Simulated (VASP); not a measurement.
# Quasiparticle energies of InP in VASP, part 2 of 6

Wanted: how far GW moves the Kohn-Sham levels of InP. The cell is of the zinc-blende type, one of the forms listed for this formula. The start is a cell from a database of measured crystal structures.

VASP 6.6.1, plane waves and PAW; the level of theory is named at each step.

So far. Step 2 (Empty bands, functional r2SCAN): WAVECAR now holds 152 bands for 18 electrons. Its independent-particle dielectric tensor has xx, yy, zz = 12.5, 12.5, 12.5 on this mesh, which isn't tested for convergence in mesh or bands and lacks local fields.

The database entry behind the starting cell differs from later determinations by our own check (0.1 to 0.3 % short, probably kX units), so it need not match the best structure at ambient conditions.

## 3. G0W0, functional r2SCAN, start r2SCAN

This step: G0W0 on r2SCAN; plane waves and PAW (In_d_GW, P_GW) (VASP 6.6.1).

One pass of GW corrects the levels to first order, with G and W from the starting orbitals.

The input, INCAR:

```
SYSTEM = InP
PREC = Accurate
ENCUT = 300
ISMEAR = 0
SIGMA = 0.01
LREAL = .FALSE.
METAGGA = R2SCAN
LASPH = .TRUE.
NBANDS = 152
ALGO = EVGW0
NELMGW = 1
ENCUTGW = 120
NOMEGA = 64
PRECFOCK = Fast
NBANDSGW = 24
LWAVE = .FALSE.
LCHARG = .FALSE.
```

The input, POSCAR:

```
InP
1.0
    0.0000000000      2.9305000000      2.9305000000
    2.9305000000      0.0000000000      2.9305000000
    2.9305000000      2.9305000000      0.0000000000
In P
1 1
Direct
    0.0000000000      0.0000000000      0.0000000000
    0.7500000000      0.7500000000      0.7500000000
```

The input, KPOINTS:

```
Automatic mesh
0
Gamma
6 6 6
0 0 0
```

PAW data sets: In_d_GW and P_GW (PBE family, release 64).

The run is started by

```bash
mpirun -np 8 vasp_std
```

What it wrote:

```text
[banner, memory and clock lines left out]
running    8 mpi-ranks, on    1 nodes
 distrk:  each k-point on    8 cores,    1 groups
 distr:  one band on    1 cores,    8 groups

 POSCAR found type information on POSCAR InP
 POSCAR found :  2 types and       2 ions
 [... a notice as in an earlier step ...]

 [... a notice as in an earlier step ...]

|                                                                             |
|           W    W    AA    RRRRR   N    N  II  N    N   GGGG   !!!           |
|           W    W   A  A   R    R  NN   N  II  NN   N  G    G  !!!           |
|           W    W  A    A  R    R  N N  N  II  N N  N  G       !!!           |
|           W WW W  AAAAAA  RRRRR   N  N N  II  N  N N  G  GGG   !            |
|           WW  WW  A    A  R   R   N   NN  II  N   NN  G    G                |
|           W    W  A    A  R    R  N    N  II  N    N   GGGG   !!!           |
|                                                                             |
|     The default for ENCUTGWSOFT is different in this version of VASP.       |
|     please manually set ENCUTGWSOFT =120 in the INCAR file.                 |
|                                                                             |

 LDA part: xc-table for (None), standard interpolation
 found WAVECAR, reading the header
 POSCAR, INCAR and KPOINTS ok, starting setup
 FFT: planning ... GRIDC
 FFT: planning ... GRID_SOFT
 FFT: planning ... GRID
 reading WAVECAR
 the WAVECAR file was read successfully
 initial charge from wavefunction
 available memory per node:     26.73 GB, setting MAXMEM to     27376

 The Fermi energy was updated, please check that it is located mid-gap
 values below the HOMO (VB) or above the LUMO (CB) will cause erroneous energies
 E-fermi :   4.3139

 calculate exact exchange contribution
 the WAVEDER file was read successfully
energies w=
    0.000    0.000    0.389    0.000    0.777    0.000    1.164    0.000
    1.547    0.000    1.928    0.000    2.305    0.000    2.677    0.000
    3.045    0.000    3.407    0.000    3.765    0.000    4.118    0.000
    4.466    0.000    4.809    0.000    5.148    0.000    5.483    0.000
    5.815    0.000    6.143    0.000    6.469    0.000    6.793    0.000
    7.117    0.000    7.439    0.000    7.762    0.000    8.085    0.000
    8.411    0.000    8.739    0.000    9.070    0.000    9.406    0.000
    9.747    0.000   10.095    0.000   10.451    0.000   10.815    0.000
   11.191    0.000   11.578    0.000   11.980    0.000   12.397    0.000
   12.833    0.000   13.289    0.000   13.769    0.000   14.276    0.000
   14.813    0.000   15.386    0.000   16.000    0.000   16.660    0.000
   17.375    0.000   18.152    0.000   19.004    0.000   19.942    0.000
   20.984    0.000   22.148    0.000   23.462    0.000   24.957    0.000
   26.677    0.000   28.678    0.000   31.037    0.000   33.862    0.000
   37.304    0.000   41.592    0.000   47.077    0.000   54.336    0.000
   64.383    0.000   79.179    0.000  103.085    0.000  148.130    0.000
 responsefunction array rank=     176
 LDA part: xc-table for (None), standard interpolation

 min. memory requirement per mpi rank    242.6 MB, per node   1940.9 MB

 allocating   8 responsefunctions rank=   176
 shmem allocating  64 responsefunctions rank=   176
 response function shared by NCSHMEM nodes    1
 Doing            8  frequencies on each core in blocks of           64
NQ=   1    0.0000    0.0000    0.0000,
|.........|.........|.........|.........|.........|.........|.........|.........
 performed        672000 updates of chi_q(r,r)
 total number of BLAS operations        153.71 Gflops
NQ=   2    0.1667    0.0000    0.0000,
|.........|.........|.........|.........|.........|.........|.........|.........
 performed       1840000 updates of chi_q(r,r)
 total number of BLAS operations        372.60 Gflops
NQ=   3    0.3333    0.0000    0.0000,
|.........|.........|.........|.........|.........|.........|.........|.........
 performed       3008000 updates of chi_q(r,r)
 total number of BLAS operations        591.49 Gflops
NQ=   4    0.5000    0.0000    0.0000,
|.........|.........|.........|.........|.........|.........|.........|.........
 performed       4001000 updates of chi_q(r,r)
 total number of BLAS operations        784.96 Gflops
NQ=   5    0.1667    0.1667    0.0000,
|.........|.........|.........|.........|.........|.........|.........|.........
 performed       5169000 updates of chi_q(r,r)
 total number of BLAS operations       1003.86 Gflops
NQ=   6    0.3333    0.1667    0.0000,
|.........|.........|.........|.........|.........|.........|.........|.........
 performed       6965000 updates of chi_q(r,r)
 total number of BLAS operations       1327.19 Gflops
NQ=   7    0.5000    0.1667    0.0000,
|.........|.........|.........|.........|.........|.........|.........|.........
 performed       8761000 updates of chi_q(r,r)
 total number of BLAS operations       1659.21 Gflops
NQ=   8   -0.3333    0.1667    0.0000,
|.........|.........|.........|.........|.........|.........|.........|.........
 performed      10557000 updates of chi_q(r,r)
 total number of BLAS operations       1995.60 Gflops
NQ=   9   -0.1667    0.1667    0.0000,
|.........|.........|.........|.........|.........|.........|.........|.........
 performed      12119000 updates of chi_q(r,r)
 total number of BLAS operations       2292.12 Gflops
NQ=  10    0.3333    0.3333    0.0000,
|.........|.........|.........|.........|.........|.........|.........|.........
 performed      13287000 updates of chi_q(r,r)
 total number of BLAS operations       2511.01 Gflops
NQ=  11    0.5000    0.3333    0.0000,
|.........|.........|.........|.........|.........|.........|.........|.........
 performed      15083000 updates of chi_q(r,r)
 total number of BLAS operations       2808.99 Gflops
NQ=  12   -0.3333    0.3333    0.0000,
|.........|.........|.........|.........|.........|.........|.........|.........
 performed      16645000 updates of chi_q(r,r)
 total number of BLAS operations       3061.10 Gflops
NQ=  13    0.5000    0.5000    0.0000,
|.........|.........|.........|.........|.........|.........|.........|.........
 performed      17536000 updates of chi_q(r,r)
 total number of BLAS operations       3221.58 Gflops
NQ=  14    0.5000    0.3333    0.1667,
|.........|.........|.........|.........|.........|.........|.........|.........
 performed      19551000 updates of chi_q(r,r)
 total number of BLAS operations       3584.32 Gflops
NQ=  15   -0.3333    0.3333    0.1667,
|.........|.........|.........|.........|.........|.........|.........|.........
 performed      21449000 updates of chi_q(r,r)
 total number of BLAS operations       3926.04 Gflops
NQ=  16   -0.3333    0.5000    0.1667,
|.........|.........|.........|.........|.........|.........|.........|.........
 performed      23019000 updates of chi_q(r,r)
 total number of BLAS operations       4208.66 Gflops
 resolving degeneracies of screened two electron integrals

 calculate QP shifts <psi_nk| G(iteration)W_0 |psi_nk>: iteration 1
 entering main loop
```

Elapsed: 1.7 min, on 8 MPI ranks of Intel Xeon 6975P-C (Granite Rapids), shared host; peak memory 2.3 GiB.

From OUTCAR (step 3):

```text
The static configuration has the point symmetry T_d .

 Found     16 irreducible k-points:

   k-points           NKPTS =     16   k-points in BZ     NKDIM =    216   number of bands    NBANDS=    152

   NELECT =      18.0000    total number of electrons

 E-fermi :   4.3139

 QP shifts <psi_nk| G(iteration)W_0 |psi_nk>: iteration 1
 for sc-GW calculations column KS-energies equals QP-energies in previous step
 and V_xc(KS)=  KS-energies - (<T + V_ion + V_H > + <T+V_H+V_ion>^1  + <V_x>^1)
 k-point   1 :       0.0000    0.0000    0.0000
  band No.  KS-energies  QP-energies   sigma(KS)   V_xc(KS)     V^pw_x(r,r')   Z            occupation Imag(sigma)
    ...
      6      -8.2655      -8.2625     -11.9588     -11.9636     -18.2739       0.6252       2.0000       0.8440
      7       3.7408       3.4097     -12.8635     -12.4290     -13.9315       0.7621       2.0000       0.0470
      8       3.7408       3.4097     -12.8635     -12.4290     -13.9315       0.7621       2.0000       0.0470
      9       3.7408       3.4097     -12.8635     -12.4290     -13.9315       0.7621       2.0000       0.0470
     10       4.8870       4.8838     -10.5468     -10.5427      -6.9073       0.7786       0.0000      -0.0197
     11       8.1665       8.2895      -9.6687      -9.8283      -5.5197       0.7713       0.0000      -0.0359
     12       8.1665       8.2895      -9.6687      -9.8283      -5.5197       0.7713       0.0000      -0.0359
     13       8.1665       8.2895      -9.6687      -9.8283      -5.5197       0.7713       0.0000      -0.0359
    ...

 k-point   2 :       0.1667    0.0000    0.0000
  band No.  KS-energies  QP-energies   sigma(KS)   V_xc(KS)     V^pw_x(r,r')   Z            occupation Imag(sigma)
    ...
      6      -7.9349      -7.9665     -12.1504     -12.1012     -18.3226       0.6409       2.0000       0.8318
      7       1.5690       1.1709     -12.2109     -11.6772     -13.7229       0.7458       2.0000       0.0635
      8       3.4275       3.0803     -12.6946     -12.2379     -13.8426       0.7604       2.0000       0.0479
      9       3.4275       3.0803     -12.6946     -12.2379     -13.8426       0.7604       2.0000       0.0479
     10       5.9195       5.9741     -10.4529     -10.5234      -6.7090       0.7752       0.0000      -0.0237
     11       8.6081       8.6627      -9.8909      -9.9628      -5.6233       0.7602       0.0000      -0.0475
     12       8.6223       8.7484      -9.7840      -9.9490      -5.4992       0.7639       0.0000      -0.0422
     13       8.6223       8.7484      -9.7840      -9.9490      -5.4992       0.7639       0.0000      -0.0422
    ...

 k-point   3 :       0.3333    0.0000    0.0000
  band No.  KS-energies  QP-energies   sigma(KS)   V_xc(KS)     V^pw_x(r,r')   Z            occupation Imag(sigma)
    ...
      6      -7.0877      -7.1697     -12.5852     -12.4625     -18.4419       0.6684       2.0000       0.7719
      7      -0.9268      -1.3253     -11.7532     -11.1913     -14.4488       0.7092       2.0000       0.1407
      8       2.9362       2.5646     -12.5199     -12.0293     -13.8397       0.7573       2.0000       0.0498
      9       2.9362       2.5646     -12.5199     -12.0293     -13.8397       0.7573       2.0000       0.0498
     10       5.7534       5.8199     -10.0780     -10.1633      -6.3031       0.7798       0.0000      -0.0228
     11       8.9598       9.0705      -9.5597      -9.7050      -5.1910       0.7611       0.0000      -0.0493
     12       8.9598       9.0705      -9.5597      -9.7050      -5.1910       0.7611       0.0000      -0.0493
     13      10.4771      10.4018      -9.6245      -9.5222      -4.6561       0.7369       0.0000      -0.1136
    ...

[... 7 parts as in an earlier step ...]

[... 5 further parts left out ...]
```

Numbers from this step:

```yaml
quasiparticle_gap_on_the_mesh: 1.474 eV
smallest_direct_quasiparticle_gap_on_the_mesh: 1.474 eV
gap_of_the_starting_orbitals_on_the_mesh: 1.146 eV
```

GW takes the gap from 1.146 to 1.474 eV. Spin-orbit coupling is left out. The value holds for 152 bands, ENCUTGW = 120 eV and this mesh, and isn't shown to be converged in them.

## 4. Orbitals for another starting point

This step: PBE; plane waves and PAW (In_d_GW, P_GW) (VASP 6.6.1).

A hybrid converges faster from good orbitals, so a cheap PBE run writes WAVECAR first.

The input, INCAR:

```
SYSTEM = InP
PREC = Accurate
ENCUT = 300
EDIFF = 1E-05
NELM = 100
ISMEAR = 0
SIGMA = 0.01
LREAL = .FALSE.
ALGO = Normal
GGA = PE
NBANDS = 15
LORBIT = 11
LWAVE = .TRUE.
LCHARG = .FALSE.
KPAR = 8
```

POSCAR is that of step 3.

KPOINTS is that of step 3.

The run is started by

```bash
mpirun -np 8 vasp_std
```

What it wrote:

```text
[banner, memory and clock lines left out]
running    8 mpi-ranks, on    1 nodes
 distrk:  each k-point on    1 cores,    8 groups
 distr:  one band on    1 cores,    1 groups

 POSCAR found type information on POSCAR InP
 POSCAR found :  2 types and       2 ions
 [... a notice as in an earlier step ...]

 LDA part: xc-table for (Slater+PW92), standard interpolation
 POSCAR, INCAR and KPOINTS ok, starting setup
 FFT: planning ... GRIDC
 FFT: planning ... GRID_SOFT
 FFT: planning ... GRID
 WAVECAR not read
 entering main loop
       N       E                     dE             d eps       ncg     rms          rms(c)
DAV:   1     0.102437872073E+03    0.10244E+03   -0.63487E+03   595   0.177E+03
DAV:   2     0.241707193584E+01   -0.10002E+03   -0.92196E+02   772   0.427E+02
DAV:   3    -0.832569387390E+01   -0.10743E+02   -0.10685E+02   796   0.133E+02
DAV:   4    -0.872267955446E+01   -0.39699E+00   -0.39687E+00   683   0.215E+01
DAV:   5    -0.875748247551E+01   -0.34803E-01   -0.34801E-01   870   0.856E+00    0.615E+00
DAV:   6    -0.835123683351E+01    0.40625E+00   -0.65285E-01   860   0.285E+01    0.343E+00
DAV:   7    -0.832052116664E+01    0.30716E-01   -0.18247E-01   825   0.502E+00    0.136E+00
DAV:   8    -0.832149923080E+01   -0.97806E-03   -0.14044E-02   705   0.392E+00    0.158E-01
DAV:   9    -0.832183935349E+01   -0.34012E-03   -0.17590E-03   834   0.171E+00    0.640E-02
DAV:  10    -0.832192680379E+01   -0.87450E-04   -0.13143E-04   839   0.138E-01    0.186E-02
DAV:  11    -0.832198578970E+01   -0.58986E-04   -0.81361E-05   670   0.118E-01    0.141E-02
DAV:  12    -0.832198547289E+01    0.31681E-06   -0.18293E-06   541   0.283E-02
   1 F= -.83219855E+01 E0= -.83219855E+01  d E =-.722835E-60
 writing wavefunctions
```

Elapsed: 1.4 s, on 8 MPI ranks; peak memory 1.1 GiB.

OUTCAR, selected parts (step 4):

```text
The static configuration has the point symmetry T_d .

 Found     16 irreducible k-points:

   k-points           NKPTS =     16   k-points in BZ     NKDIM =     16   number of bands    NBANDS=     15

   NELECT =      18.0000    total number of electrons

 E-fermi :   4.0360

 k-point     1 :       0.0000    0.0000    0.0000
  band No.  band energies     occupation
    ...
      5     -10.1040      2.00000
      6      -7.6015      2.00000
      7       3.9224      2.00000
      8       3.9224      2.00000
      9       3.9224      2.00000
     10       4.6227      0.00000
     11       8.0048      0.00000
     12       8.0048      0.00000
     13       8.0048      0.00000
     14      12.4950      0.00000
    ...

 k-point     2 :       0.1667    0.0000    0.0000
  band No.  band energies     occupation
    ...
      5     -10.1033      2.00000
      6      -7.2878      2.00000
      7       1.7372      2.00000
      8       3.6183      2.00000
      9       3.6183      2.00000
     10       5.7164      0.00000
     11       8.4112      0.00000
     12       8.4443      0.00000
     13       8.4443      0.00000
     14      12.5256      0.00000
    ...

  Total        0.9460074      0.9460074      0.9460074     -0.0000000      0.0000000     -0.0000000
  in kB       30.1127170     30.1127170     30.1127170     -0.0000000      0.0000000     -0.0000000
  external PRESSURE =      30.1127170 kB  Pullay stress =       0.0000000 kB

 POSITION                                       TOTAL-FORCE (eV/Angst)
 -----------------------------------------------------------------------------------
      0.00000      0.00000      0.00000        -0.000000     -0.000000     -0.000000
      4.39575      4.39575      4.39575         0.000000      0.000000      0.000000
 -----------------------------------------------------------------------------------
    total drift:                                0.000001      0.000001      0.000001

  FREE ENERGIE OF THE ION-ELECTRON SYSTEM (eV)
  ---------------------------------------------------
  free  energy   TOTEN  =        -8.3219854729 eV

  energy  without entropy=       -8.3219854729  energy(sigma->0) =       -8.32198547

 total charge
# of ion       s       p       d       f       tot
--------------------------------------------------
    1        0.784   0.708  10.056   0.020  11.569
    2        1.133   1.704   0.033   0.000   2.871
--------------------------------------------------
tot          1.918   2.412  10.089   0.020  14.439

[... 7 parts as in an earlier step ...]

[... 5 further parts left out ...]
```

This step gave:

| Quantity | Value |
| --- | --- |
| free energy (TOTEN) | -8.322 eV |
| Fermi energy | 4.036 eV |
| pressure | 3.011 GPa |
| gap on the k-mesh | 0.7003 eV |
| least direct gap on the k-mesh | 0.7003 eV |

The run ends at a pressure of 3.01 GPa.

[end of part 2 of 6]

[Lines on the potential files, build, host, timing and source positions are cut from VASP's logs without a mark.]

[Logs are printed without paths, hosts, clocks, repeated set-up lines and the standing remarks that a program may print on its own settings, such as how far it seeks lower states.]

[Hosts, paths, dates, database ids (printed as entryN), source tags and the programs' standing remarks are cut or masked in the printed files.]

[Pressures printed for these runs are not shown converged in the cutoff: they can be off by several GPa and have the wrong sign.]

[In band tables of VASP the shares of atoms and orbitals are scaled to a sum of 1 inside the atoms' spheres.]
